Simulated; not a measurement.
An input:

```yaml
crystal:
  lattice:
    - [-1.9538311932, 1.9538311932, 1.9538311932]
    - [1.9538311932, -1.9538311932, 1.9538311932]
    - [1.9538311932, 1.9538311932, -1.9538311932]
  atoms:
    - { symbol: "Y", position: [0.0, 0.0, 0.0] }
hamiltonian:
  xc: blyp
  pseudopotentials:
    kind: paw
    paw:
      "Y": "pseudopotentials/Y.paw"
basis:
  ecutwfc: 420
  fft_grid_basis: typed
kpoints:
  mp_grid: { grid: [12, 12, 12], shift: [0, 0, 0] }
magnetization:
  spin_polarized: false
scf:
  occupations: { method: fermi_dirac, width: 0.1 }
  lower_state_search: "off"
output:
  stress: true
  write_density: true
  write_potential: true
  elf: true
  volumetric_format: npy
```

and its output:

```
Engine: dft, aarch64-unknown-linux-gnu
Pseudopotentials: kind: paw
Pseudopotential: Y, paw, valence charge 11, recommended cutoff 420 eV (normal) 
Functional definition: BLYP
  parameter beta = 0.0042
  parameter a = 0.04918
  parameter b = 0.132
  parameter c = 0.2533
  parameter d = 0.349
  exchange = b88_x(beta = beta)
  correlation = lyp_c(a = a, b = b, c = c, d = d)
Crystal: 1 atoms, lattice volume = 29.835 Å³
Basis set: ecut = 420 eV, 603 PW (Γ), exchange–correlation on 48×48×48 points (8 copies of the dense FFT grid, shifted against one another)
Bands: 10, of which v1, the nominal top of the filled ones, is band 6 counted from 1 (5 counted from 0)
Symmetry: 48 space group operations
Space group: Im-3m (ITA 229), of the structure as read, at distance tolerance 3.1e-5 Å
k-points: 72 of 1728
Non-local potential: Y, projectors of the file, l = 0: 3, l = 1: 2, l = 2: 2, l = 3: 1
PAW form: soft (Blöchl's): semilocal exchange-correlation on the pseudo side does not see the compensation charge
PAW frozen core: Y, regenerated for the run's functional, and the local potential with it (the file was generated under x = pbe(κ = 0.804, μ = 0.2195149727645171), c = pbe(β = 0.06672455060314922))
PAW one-centre angular grid: Y, 590 points (default); XC on 64 Gauss nodes
Initial density: superposition of atomic densities (neutral atoms: chi_scale 0, normalization atom), corrected by the library's trained network
Initial wavefunctions: pseudopotential atomic-orbital guess
Functional: x = b88, c = lyp
SCF iter   1: F=—  HF=-3861.030611 eV  |F-HF|=—  |Δ(HF+E_count)|=         —  Δρ=4.40e-3  dr2=7.13e-3  ethr=1.77e-3  ⟨swp⟩=5.1  Hψ=4151  notcnv=0
SCF iter   2: F=—  HF=-3861.029457 eV  |F-HF|=—  |Δ(HF+E_count)|=   1.15e-3  Δρ=2.66e-3  dr2=2.85e-3  ethr=6.48e-5  ⟨swp⟩=1.0  Hψ=1297  notcnv=0
SCF iter   3: F=—  HF=-3861.029066 eV  |F-HF|=—  |Δ(HF+E_count)|=   3.91e-4  Δρ=6.26e-4  dr2=7.58e-5  ethr=2.59e-5  ⟨swp⟩=2.3  Hψ=1093  notcnv=0
SCF iter   4: F=—  HF=-3861.029091 eV  |F-HF|=—  |Δ(HF+E_count)|=   2.58e-5  Δρ=1.99e-4  dr2=1.01e-5  ethr=6.89e-7  ⟨swp⟩=2.8  Hψ=1154  notcnv=0
SCF iter   5: F=—  HF=-3861.029089 eV  |F-HF|=—  |Δ(HF+E_count)|=   2.12e-6  Δρ=2.79e-5  dr2=1.82e-7  ethr=9.21e-8  ⟨swp⟩=2.1  Hψ=1064  notcnv=0
SCF iter   6: F=-3861.029090 eV  HF=-3861.029090 eV  |F-HF|=1.47e-8  |Δ(HF+E_count)|=   3.51e-7  Δρ=6.38e-6  dr2=9.70e-9  ethr=9.09e-10  ⟨swp⟩=8.8  Hψ=4619  notcnv=0
SCF 1 converged in 6 iterations: F = -3861.029090 eV  dr2 = 9.70e-9
SCF converged after 6 iterations
Free energy (F): -3861.029090 eV
Harris-Foulkes:  -3861.029090 eV  (|F-HF|=1.47e-8)
Internal energy: -3860.954335 eV  (E = F + TS)
E sigma→0 (E₀):  -3860.991712 eV
Entropy (-TS):   -0.074754 eV (-74.754 meV/atom)
Fermi energy:    11.088844 eV
--- Per-component energies (eV) ---
  E_band       = -103.239891
  E_kinetic    = 307.198386
  E_local      = -580.381487  (includes V_loc(G=0)·N_el)
  E_nonlocal   = 50.967761
  E_hartree    = 184.491888
  E_xc         = -171.187418
  E_vxc        = -196.111731  (∫ρ·V_xc dr)
  E_paw        = -2840.786336  (= ΣΔE_a)
  E_vpaw       = -53.896901  (= ΣTr[D̂ρ^β])
  E_aug_tail   = 0.000002  (compensation charges beyond the density's cutoff)
  E_ewald      = -811.334709
  E_core_change = 0.077577  (= ΣΔE_core)
  E_smearing   = -0.074754  (= −TS)
  E_closure    = 0.000000  (closes the sum)
  Σ components = -3861.029090   (vs F -3861.029090, Δ=0.00e0)
--- Stress (GPa, compression-positive) ---
        5.834777       0.000000       0.000000
       -0.000000       5.834777      -0.000000
       -0.000000      -0.000000       5.834777
  P = ⅓ Tr σ = 5.8348 GPa (58.348 kbar)
--- Band table (eV; the first three rows and the last of 72) ---
  k-point 0: bands = ["-31.6220", "-11.2500", "-11.2500", "-11.2500", "6.2662", "12.7786", "12.7786", "12.7786", "14.8255", "14.8255"]
  k-point 1: bands = ["-31.6153", "-11.3034", "-11.2662", "-11.2504", "6.4659", "12.6337", "12.7115", "12.9731", "14.6102", "14.8225"]
  k-point 2: bands = ["-31.5968", "-11.4465", "-11.3102", "-11.2515", "7.0239", "12.2753", "12.4045", "13.5436", "14.3738", "14.8425"]
  k-point 71: bands = ["-31.4474", "-11.7615", "-11.7615", "-11.7615", "9.3449", "9.3449", "16.7603", "16.7603", "16.7603", "17.2931"]
```

Command:

```sh
dft run input.yaml --threads 2 --pin off --max-ram 5120MiB --backend cpu --events-out ev --progress --plain --runs-dir out
```

On 2 threads of Arm Neoverse V1 (shared host) this took about 0.96 s of wall time and 1.7 s of CPU time.
